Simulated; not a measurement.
## Na started on a Ti site in cubic perovskite BaTiO3, 40 atoms, charge 0

All numbers come from an electronic-structure code (PAW, plane waves, no spin–orbit coupling) at the single k point (¼, ¼, ¼) without its symmetry partners. The atoms were relaxed with PBEsol in a fixed cell; other functionals are single points on those atoms unless said otherwise. The valence top and gap of the host come from its small cell on a dense mesh, with the band extrema sought between the mesh points, lined up by the mean potential, PBEsol gap 1.81 eV, r²SCAN gap 2.22 eV.

Cell: a = 7.940 Å, b = 7.940 Å, c = 7.940 Å, α = 90.00°, β = 90.00°, γ = 90.00°.

Nearest atoms after relaxation, from the placed atom (for vacancies from the middle of the vacant sites): O at 2.13 Å, O at 2.13 Å, O at 2.13 Å, O at 2.14 Å, O at 2.14 Å, O at 2.14 Å, Ba at 3.40 Å, Ba at 3.41 Å.

Chemical potentials μ are those of reference phases of the elements at zero temperature by the same functional (the usual solids, diamond for C, grey Sn, and the molecules H2, N2, O2, F2, Cl2, Br2 and S8).

```csv
functional,E(defect) − E(host) − Σ nμ + q·E_VBM (eV),monopole (eV),alignment (eV),formation energy at E_F = VBM (eV),moment (μB),"wall time, shared host"
PBEsol,10.83,0.00,0.00,10.83,3.0,62 s on NVIDIA H100 (relaxation)
r²SCAN,11.49,0.00,0.00,11.49,3.0,2 min on 2 threads of EPYC 7R13
```

r²SCAN one-electron levels near the gap (the ten most localised at most), from the host's valence top:

```tsv
level (eV)	spin	filling	atoms sharing it	element of the atom with most weight
-0.27	up	1.00	15.6	spread
-0.21	down	1.00	16.8	spread
-0.08	down	0.99	15.8	spread
-0.08	down	0.99	15.9	spread
0.02	down	0.01	19.4	spread
0.15	down	0.00	9.5	O
0.15	down	0.00	9.7	O
```

PBEsol tends to spread a hole over several anions where a hybrid would trap it on one, and single points on PBEsol atoms lack that distortion.

All elements are taken at their own reference at once; growth conditions shift these energies, within the limits that competing phases set.

The ideal cubic host may itself distort, and that gain is in these energies.

One k point and a cell of this size can leave errors of several tenths of an eV in such numbers.
